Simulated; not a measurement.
input.yaml

```yaml
crystal:
  lattice:
    - [4.5779058938, 0.0, 0.0]
    - [0.0, 4.5779058938, 0.0]
    - [0.0, 0.0, 4.5779058938]
  atoms:
    - { symbol: Cr, position: [0.0, 0.0, 0.0], spin: 1.5 }
    - { symbol: Cr, position: [0.5, 0.5, 0.5], spin: 1.5 }
    - { symbol: Cr, position: [0.25, 0.0, 0.5], spin: 1.5 }
    - { symbol: Cr, position: [0.75, 0.0, 0.5], spin: 1.5 }
    - { symbol: Cr, position: [0.5, 0.25, 0.0], spin: 1.5 }
    - { symbol: Cr, position: [0.5, 0.75, 0.0], spin: 1.5 }
    - { symbol: Cr, position: [0.0, 0.5, 0.25], spin: 1.5 }
    - { symbol: Cr, position: [0.0, 0.5, 0.75], spin: 1.5 }
hamiltonian:
  xc: lda
  pseudopotentials:
    kind: paw
    paw:
      Cr: "pseudopotentials/Cr.paw"
basis:
  ecutwfc: 420
  fft_grid_basis: typed
kpoints:
  mp_grid: { grid: [6, 6, 6], shift: [0, 0, 0] }
magnetization:
  spin_polarized: true
scf:
  occupations: { method: fermi_dirac, width: 0.05 }
relax:
  max_steps: 60
  f_tol: 0.01
  cell: {}
```

Terminal output

```
Warning: the record states the generating functional pbe (its physics header spells it `PBE`), which answers neither for hamiltonian.xc's functional nor for the lda family's — results may be inconsistent (PPs are generated against a specific XC)
Engine: dft, x86_64-unknown-linux-gnu
Pseudopotentials: kind: paw
Pseudopotential: Cr, paw, valence charge 14, recommended cutoff 420 eV (normal) 
Functional definition: SPW92
  exchange = slater_x
  correlation = pw_c
Crystal: 8 atoms, lattice volume = 95.940 Å³
Basis set: ecut = 420 eV, 1863 PW (Γ)
Bands: 75, of which v1, the nominal top of the filled ones, is band 56 counted from 1 (55 counted from 0)
Symmetry: 48 space group operations
Space group: Pm-3n (ITA 223), of the structure as read, at distance tolerance 4.6e-5 Å
Magnetic group: BNS 223.104 (UNI 1606), of the structure as read, at distance tolerance 4.6e-5 Å
k-points: 20 of 216
Non-local potential: Cr, projectors of the file, l = 0: 3, l = 1: 2, l = 2: 3, l = 3: 1
PAW form: soft (Blöchl's): semilocal exchange-correlation on the pseudo side does not see the compensation charge
PAW frozen core: Cr, regenerated for the run's functional, and the local potential with it (the file was generated under x = pbe(κ = 0.804, μ = 0.2195149727645171), c = pbe(β = 0.06672455060314922))
PAW one-centre angular grid: Cr, 590 points (default); XC on 64 Gauss nodes
Initial density: superposition of atomic densities (chi_scale 0.1, normalization cell)
Starting moments: Σ|m| = 12 μB on 8 of 8 sites
Initial wavefunctions: pseudopotential atomic-orbital guess
Functional: x = slater, c = lda
SCF iter   1: F=—  HF=-26599.142165 eV  |F-HF|=—  |Δ(HF+E_count)|=         —  Δρ=1.74e-1 (↑1.74e-1 ↓7.80e-2)  dr2=4.61e1  dr2_m=3.23e0  M=5.781 μB ∫|m|=5.781 μB  β_m=0.30  ethr=3.10e-3  ⟨swp⟩=4.1  Hψ=8479  notcnv=0
Mixer restart at iter 1: flushing history
spin=Collinear: Kerker preconditioning applied to the charge; magnetization (m = ρ↑ − ρ↓) channel mixes plain (no charge-response kernel on spin).
SCF iter   2: F=—  HF=-26585.759920 eV  |F-HF|=—  |Δ(HF+E_count)|=    1.34e1  Δρ=1.01e-1 (↑1.01e-1 ↓4.08e-2)  dr2=1.35e1  dr2_m=1.68e0  M=5.390 μB ∫|m|=5.390 μB  β_m=0.46  ethr=3.10e-3  ⟨swp⟩=2.6  Hψ=6021  notcnv=0  defer=236
SCF iter   3: F=—  HF=-26581.888710 eV  |F-HF|=—  |Δ(HF+E_count)|=    3.87e0  Δρ=3.32e-2 (↑3.32e-2 ↓3.04e-2)  dr2=4.17e-1  dr2_m=7.01e-1  M=3.724 μB ∫|m|=3.728 μB  β_m=0.73  ethr=3.10e-3  ⟨swp⟩=2.9  Hψ=6292  notcnv=0  defer=236
SCF iter   4: F=—  HF=-26583.241692 eV  |F-HF|=—  |Δ(HF+E_count)|=    1.35e0  Δρ=1.49e-2 (↑1.39e-2 ↓1.49e-2)  dr2=1.64e-2  dr2_m=1.77e-1  M=1.051 μB ∫|m|=1.091 μB  β_m=0.87  ethr=3.72e-4  ⟨swp⟩=3.0  Hψ=6183  notcnv=0  defer=206
SCF iter   5: F=—  HF=-26583.448092 eV  |F-HF|=—  |Δ(HF+E_count)|=         —  Δρ=1.11e-2 (↑6.40e-3 ↓1.11e-2)  dr2=1.37e-1  dr2_m=3.69e-2  M=0.033 μB ∫|m|=0.106 μB  β_m=0.87  ethr=1.47e-5  ⟨swp⟩=3.0  Hψ=6375  notcnv=0  defer=206
...
relax step   7: F+E_penalty+E_count = -26583.99850531 eV  Δ(F+E_penalty+E_count) = -1.495e-9 eV  max|allowed force component| = 8.558e-17 eV/Å  Δτ_max = 0.0000 Å  P = +0.000 GPa  Ω = 87.955 Å³  stress off target by 1.85e-4 GPa  SCF on the basis re-selected at this cell (its energy is not comparable with the rows above)  (5 SCF iters)
basis re-selected at this cell: Δ(F+E_penalty+E_count) = -1.495e-9 eV, ΔP = -0.001 GPa vs the last step (what re-selecting the basis moved, of the pressure what is left beyond the Pulay correction that the steps carried, after the strain that the cell walked since its last selection, with what the two solves' SCF thresholds leave and, on support functions, any second-order correction that the steps lacked; it is no measure of the basis error at this ecutwfc). This SCF's stress stands 1.85e-4 GPa from its target on what of the cell is left free (relax.cell.stress_tol is 5.00e-2 GPa) and its largest allowed force component is 8.56e-17 eV/Å (relax.f_tol is 1.00e-2 eV/Å): within both
SCF converged after 5 iterations
Magnetization: -0.0000 μB (56.0000 up, 56.0000 down)
Absolute magnetization: 0.0000 μB (∫|ρ↑−ρ↓|, with the PAW one-centre terms)
Spin contamination: 0.0000 ħ² per cell (⟨S²⟩ above its minimum at these occupations)
Per-site moments (μB) at R_I (Å): [(1.148302784816501e-8, 1.0255018312285702), (1.148302756581345e-8, 1.0255018312285702), (-4.685374752414934e-9, 0.9172367222710398), (-4.6853747590706275e-9, 0.9172367222710398), (-4.685375044846324e-9, 0.9172367222710398), (-4.685374746616954e-9, 0.9172367222710398), (-4.685375009143064e-9, 0.9172367222710398), (-4.685375088089032e-9, 0.9172367222710398)]
Free energy (F): -26583.998505 eV
Harris-Foulkes:  -26583.998505 eV  (|F-HF|=3.64e-12)
Internal energy: -26583.956062 eV  (E = F + TS)
E sigma→0 (E₀):  -26583.977284 eV
Entropy (-TS):   -0.042443 eV (-5.305 meV/atom)
Fermi energy:    20.069904 eV
--- Per-component energies (eV) ---
  E_band       = -1049.274487
  E_kinetic    = 2763.498417
  E_local      = -9161.398903  (includes V_loc(G=0)·N_el)
  E_nonlocal   = 670.498163
  E_hartree    = 4020.251105
  E_xc         = -1118.631348
  E_vxc        = -1435.116885  (∫ρ·V_xc dr)
  E_paw        = -9130.466329  (= ΣΔE_a)
  E_vpaw       = -1927.261268  (= ΣTr[D̂ρ^β])
  E_aug_tail   = 0.003649  (compensation charges beyond the density's cutoff)
  E_ewald      = -14630.631814
  E_core_change = 2.920998  (= ΣΔE_core)
  E_smearing   = -0.042443  (= −TS)
  E_closure    = -0.000000  (closes the sum)
  Σ components = -26583.998505   (vs F -26583.998505, Δ=0.00e0)
--- Forces (eV/Å), atoms counted from 1 ---
  atom   1  Cr     0.00000000     0.00000000     0.00000000
  atom   2  Cr    -0.00000000    -0.00000000     0.00000000
  atom   3  Cr     0.00000000     0.00000000    -0.00000000
  atom   4  Cr     0.00000000    -0.00000000     0.00000000
  atom   5  Cr     0.00000000    -0.00000000    -0.00000000
  atom   6  Cr    -0.00000000     0.00000000     0.00000000
  atom   7  Cr     0.00000000    -0.00000000     0.00000000
  atom   8  Cr    -0.00000000     0.00000000    -0.00000000
  max |Σ_I F_I| component: 1.04e-16 eV/Å
--- Stress (GPa, compression-positive) ---
        0.000185      -0.000000       0.000000
        0.000000       0.000185       0.000000
        0.000000       0.000000       0.000185
  P = ⅓ Tr σ = 0.0002 GPa (0.002 kbar)
--- Relaxed structure (5 steps of the walk, 5 accepted, 2 SCFs on fresh bases) ---
  F+E_penalty+E_count = -26583.99850531 eV   max|allowed force component| = 8.558e-17 eV/Å   (the final SCF, on the basis selected at the relaxed cell)
  cell:  # Å, volume = 87.9554 Å³
    - [4.447208350405043, 6.760816575609359e-34, -1.0291688140319292e-33]
    - [-4.1527864425849765e-34, 4.447208350405043, 0.0]
    - [-1.0291688140319292e-33, 0.0, 4.447208350405043]
  atoms:
    - { symbol: Cr, position: [-2.2653767030772484e-34, -1.269049012829109e-34, 4.2508338087001457e-35] }
    - { symbol: Cr, position: [0.5, 0.5, 0.5] }
    - { symbol: Cr, position: [0.25, -3.371458826977454e-34, 0.5] }
    - { symbol: Cr, position: [0.7499999999999999, -3.651926212293752e-34, 0.5] }
    - { symbol: Cr, position: [0.5, 0.25, 9.860181515026108e-35] }
    - { symbol: Cr, position: [0.5, 0.7499999999999999, -1.3585138976258174e-35] }
    - { symbol: Cr, position: [1.0723769079383815e-33, 0.5, 0.25] }
    - { symbol: Cr, position: [1.0785121319921754e-33, 0.5, 0.7499999999999999] }
```

The run behind this (8 atoms in its input) took 1.9 min of wall time on 2 threads (processor not recorded). The program was a development build.
